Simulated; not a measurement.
## Calculated gradients around a point defect for Rh2O3 with La replacing Rh

Defect: La replacing Rh, neutral cell, 40 atoms; a supercell of Rh2O3 (corundum type, R-3c) built from a Materials Project structure (computed, not necessarily an observed phase), with the ions relaxed around the defect (PBE).

Space group R3:H (No. 146); a = 10.2864, c = 13.8875 Å, γ = 120.00°.

| site | Wyckoff | site symmetry | x | y | z |
| --- | --- | --- | --- | --- | --- |
| La | 3a | 3. | 0.0000 | 0.0000 | 0.8887 |
| Rh2 | 9b | 1 | 0.8328 | 0.1655 | 0.5149 |
| Rh5 | 3a | 3. | 0.0000 | 0.0000 | 0.6598 |
| Rh6 | 9b | 1 | 0.8370 | 0.1606 | 0.3165 |
| Rh9 | 3a | 3. | 0.0000 | 0.0000 | 0.1487 |
| Rh10 | 9b | 1 | 0.1652 | 0.8382 | 0.4814 |
| Rh13 | 3a | 3. | 0.0000 | 0.0000 | 0.3490 |
| Rh14 | 9b | 1 | 0.1637 | 0.8389 | 0.6805 |
| O17 | 9b | 1 | 0.9837 | 0.8167 | 0.4163 |
| O18 | 9b | 1 | 0.4837 | 0.3184 | 0.4123 |
| O19 | 9b | 1 | 0.9847 | 0.3145 | 0.4141 |
| O20 | 9b | 1 | 0.1561 | 0.1551 | 0.7519 |
| O29 | 9b | 1 | 0.0120 | 0.1738 | 0.5837 |
| O30 | 9b | 1 | 0.5500 | 0.6812 | 0.5822 |
| O31 | 9b | 1 | 0.0156 | 0.6842 | 0.5825 |
| O32 | 9b | 1 | 0.8508 | 0.8540 | 0.2484 |

One atom of each set is listed; the run and its k-mesh use a cell of 40 atoms with edges of 7.53, 7.53, 7.53 Å.

The numbers come from a DFT calculation (r2SCAN, plane waves and PAW, scalar-relativistic, 500 eV cutoff, Γ-centred 3×3×3 k-points, Fermi–Dirac smearing 0.01 eV).

Conventions: |V_zz| ≥ |V_yy| ≥ |V_xx|, η = (V_xx − V_yy)/V_zz, C_Q = eQV_zz/h.

Moments used: Q(139La) = 206.0 mb; Q(17O) = -25.58 mb. A dash for C_Q marks nuclei without such a moment.

The last gradient column comes from a run on the pure host: its own cell of 10 atoms at the same lattice, r2SCAN, 6×6×6 k-points, ions relaxed with PBE. Small differences can come from the two k-meshes. The host run has forces up to 0.2 eV/Å, so its positions are off equilibrium and its gradients hang on them.

(1) List the sites by distance from the defect with their parameters.

Answers

(1) The run is not spin-polarised.

```json
{"site": "La", "atoms alike": "1", "distance (Å)": "0.00", "to the next image (Å)": "7.53", "V_zz (10²¹ V/m²)": "22.9", "η": "0.00", "C_Q (MHz)": "114", "V_zz (η) in the pure host": "Rh 0.090 (0.00)"}
{"site": "O30", "atoms alike": "3", "distance (Å)": "2.19", "to the next image (Å)": "5.93", "V_zz (10²¹ V/m²)": "-10.86", "η": "0.56", "C_Q (MHz)": "6.72", "V_zz (η) in the pure host": "-5.33 (0.30)"}
{"site": "O20", "atoms alike": "3", "distance (Å)": "2.48", "to the next image (Å)": "5.37", "V_zz (10²¹ V/m²)": "-10.42", "η": "0.51", "C_Q (MHz)": "6.45", "V_zz (η) in the pure host": "-5.33 (0.30)"}
{"site": "Rh5", "atoms alike": "1", "distance (Å)": "3.18", "to the next image (Å)": "6.11", "V_zz (10²¹ V/m²)": "0.69", "η": "0.00", "C_Q (MHz)": "–", "V_zz (η) in the pure host": "0.090 (0.00)"}
{"site": "Rh10", "atoms alike": "3", "distance (Å)": "3.20", "to the next image (Å)": "6.26", "V_zz (10²¹ V/m²)": "-2.30", "η": "0.39", "C_Q (MHz)": "–", "V_zz (η) in the pure host": "0.090 (0.00)"}
{"site": "O18", "atoms alike": "3", "distance (Å)": "3.20", "to the next image (Å)": "4.97", "V_zz (10²¹ V/m²)": "-5.40", "η": "0.30", "C_Q (MHz)": "3.34", "V_zz (η) in the pure host": "-5.33 (0.30)"}
{"site": "Rh6", "atoms alike": "3", "distance (Å)": "3.33", "to the next image (Å)": "6.11", "V_zz (10²¹ V/m²)": "-3.70", "η": "0.32", "C_Q (MHz)": "–", "V_zz (η) in the pure host": "0.090 (0.00)"}
{"site": "O31", "atoms alike": "3", "distance (Å)": "3.38", "to the next image (Å)": "5.40", "V_zz (10²¹ V/m²)": "-5.73", "η": "0.19", "C_Q (MHz)": "3.54", "V_zz (η) in the pure host": "-5.33 (0.30)"}
{"site": "Rh14", "atoms alike": "3", "distance (Å)": "3.51", "to the next image (Å)": "4.09", "V_zz (10²¹ V/m²)": "-6.64", "η": "0.17", "C_Q (MHz)": "–", "V_zz (η) in the pure host": "0.090 (0.00)"}
{"site": "O17", "atoms alike": "3", "distance (Å)": "4.96", "to the next image (Å)": "5.14", "V_zz (10²¹ V/m²)": "-4.85", "η": "0.32", "C_Q (MHz)": "3.00", "V_zz (η) in the pure host": "-5.33 (0.30)"}
{"site": "Rh13", "atoms alike": "1", "distance (Å)": "6.19", "to the next image (Å)": "6.19", "V_zz (10²¹ V/m²)": "0.90", "η": "0.00", "C_Q (MHz)": "–", "V_zz (η) in the pure host": "0.090 (0.00)"}
```

The nearest sites are listed, then the nearest (where missing) and the farthest of each element: 11 of 16 sites, with |V_zz| up to 5.93 on the others.

Against the pure host, among the host's own atoms, the gradient tensor moves most on O30 at 2.19 Å, by 11.28 along its most changed direction (V_zz from -5.33 to -10.86, now along another axis); on Rh13, the farthest listed (6.19 Å), it moves by 0.81. On O30, Rh10, Rh6 and Rh14 the largest value lies along another axis than in the host, so the two V_zz can't be compared directly.

The impurity has 6 O at 2.19–2.48 Å. It stands 0.5 Å off the host's site.

The defect repeats with the cell of 40 atoms, so it feels its images. O17 and Rh13 lie about as near to a second image as to the first, so V_zz and η there (zeros too) aren't those beside a lone defect. The relaxation keeps the site symmetry 3 of the start, so the impurity can move only along its axis; a start off the site could end lower. Without spin–orbit coupling (the program notes it for La and Rh) the gradients can shift by some per cent, and by up to a factor of two as the program warns. With these PAW files V_zz is typically within 2 to 3 % of all-electron values, but misses above 10 % occur on Rh. With a gap of 0.9 eV on this mesh, small gradients can still move by 0.1 × 10²¹ V/m² or more as the k-mesh gets denser. The cell keeps the host's lattice, and with the defect in it the r2SCAN pressure is 7 GPa. At these positions the forces reach 0.3 eV/Å with r2SCAN.

Run times: of two timed runs behind this (inputs of 10 to 40 atoms), the shorter took 28 s of wall time and the longer 5.7 min, on one thread of Arm Neoverse V1 or Arm Neoverse V2. Launch command: `dft run input.yaml --threads 1 --pin off --max-ram 3072MiB --backend cpu --events-out ev --progress --plain --runs-dir out`. The machines were shared with other jobs. The program was a development build.
